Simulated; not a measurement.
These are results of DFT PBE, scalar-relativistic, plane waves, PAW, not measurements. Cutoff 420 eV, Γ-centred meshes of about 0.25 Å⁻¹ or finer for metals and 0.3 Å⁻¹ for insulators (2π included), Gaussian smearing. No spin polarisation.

Structures of HfIn₄SiO₆, relaxed with PBE:

A. Space group C2 (No. 5), monoclinic, a = 5.432 Å, b = 9.407 Å, c = 7.636 Å, β = 104.1°. Hf has 6 O at 2.13–2.14 Å, 3 Si at 3.14 Å and 3 In at 3.14 Å; around In on its first site lie 2 O at 2.73 Å and 6 In at 3.12–3.18 Å; around Si lie 6 O at 1.85 Å, 3 Hf at 3.14 Å and 3 In at 3.14 Å; O on its first site is surrounded by 1 Si at 1.85 Å, 1 Hf at 2.13 Å, 1 In at 2.23 Å, 4 O at 2.45–2.71 Å and 1 In at 2.73 Å; 5 more sites not described.

B. Space group P312 (No. 149), trigonal, a = 5.277 Å, c = 10.559 Å. Around Hf lie 6 O at 2.10 Å and 3 Si at 3.05 Å; In on its first site is surrounded by 3 O at 2.62 Å, 3 In at 3.20 Å and 1 Si at 3.21 Å; around Si lie 6 O at 1.83 Å, 3 Hf at 3.05 Å and 2 In at 3.21 Å; O has 1 Si at 1.83 Å, 1 Hf at 2.10 Å, 1 In at 2.32 Å, 4 O at 2.47–2.72 Å and 1 In at 2.62 Å; 1 more site not described.

With PBE the energies per atom relative to A are: B −55 meV.

Task: What do the differences become with r2SCAN (500 eV) at these PBE geometries?

Result: The order stays B < A.

```csv
cell,group,"coarse PBE screen (meV/atom, to 10)","PBE, fine mesh (meV/atom)",r2SCAN at the PBE cell (meV/atom),r2SCAN pressure (GPa),gap PBE (eV),gap r2SCAN (eV)
A,C2,0,0,0,-4.4,0.00,0.00
B,P312,-70,-55,-35,-3.0,0.00,0.00
```

Energies count from A, gaps are read on the mesh, and pressure is positive in compression.

No dispersion correction is applied, so the spacing and binding between layers, chains or molecules are poorly described (P312), and this can change margins and order among such cells. These runs have no spin–orbit coupling, which can matter for Hf. With atoms moved at random, B came back. A had no clear such test and can be a saddle point.

Wall-clock times, where recorded: r2SCAN single point (2 runs, 12 atoms), 88 s to 3.3 min each on one thread; PBE cell relaxation (2 runs, 12 atoms), 70 s to 9.5 min each on one thread; PBE phonon run, 6.7 min on 15 threads. They ran on AMD EPYC 7R43 (Zen 3). Launch command of the longest: `dft run input.yaml --threads 1 --pin off --max-ram 2816MiB --backend cpu --events-out ev --progress --plain --runs-dir out`. Each time covers all that its run computed. The hosts were shared with other jobs. The program was a development build.
